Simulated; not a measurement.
The system is CuO.

```
CELL_PARAMETERS angstrom
2.83633 0.00000 0.00000
-1.41816 2.45633 0.00000
0.00000 0.00000 2.76811
ATOMIC_POSITIONS crystal
Cu 0.00000 0.00000 0.00000
O 0.66667 0.33333 0.50000
```

Measurements of this composition are mostly on another form, of space group No. 15.

| Quantity | Value |
| --- | --- |
| Program | unnamed code |
| Task | single point |
| Functional | PBE |
| Potentials or basis | all-electron LAPW, scalar-relativistic |
| Cutoff | 358 eV (chosen from the basis error) |
| Basis error allowed | 0.001 eV/atom |
| k mesh | 11 × 11 × 10 |
| Occupations | fermi-dirac, width 0.05 eV |
| Spin | no spin polarisation |

On this cell: pressure -0.5 GPa; largest force under 0.003 eV/Å; band gap on the k mesh none (metal or under the smearing width).

The same run follows on a disturbed copy (atoms moved at random, drawn with an rms of 0.05 Å):

```
Cu O
1.0
     2.83633    0.00000    0.00000
    -1.41816    2.45633    0.00000
     0.00000    0.00000    2.76811
Cu O
1 1
Direct
  0.01187 0.00460 0.98089
  0.64528 0.32784 0.50761
```

Question: What does the disturbed cell give?

Answer: The energy (extrapolated to zero smearing) moves by +2.8 meV/atom; pressure 0.4 GPa; largest force 0.280 eV/Å; band gap on the k mesh none (metal or under the smearing width).

Forces on the atoms (eV/Å):
```
Cu   0.054 -0.026  0.273
O   -0.054  0.026 -0.273
```

Stress tensor (GPa, compression positive):
```
 3.98 -0.44 -0.75
-0.44  3.65 -0.27
-0.75 -0.27 -6.44
```

Caveats: an odd number of electrons without spin polarisation forces a metal; a magnetic or distorted state may lie lower; the run has no spin polarisation; semilocal functionals often make such compounds metallic where correlation or magnetic order opens a gap, which also shifts bond lengths.

Cost: of two timed runs behind this (PBE single point; inputs of 2 atoms), the shorter took 28 s of wall time and the longer 3.7 min, on one thread of AMD EPYC 7R43 (Zen 3). Launch command: `dft run input.yaml --threads 1 --pin off --max-ram 3072MiB --backend cpu --events-out ev --progress --plain --runs-dir out`. The hosts were shared with other jobs. The program was a development build.
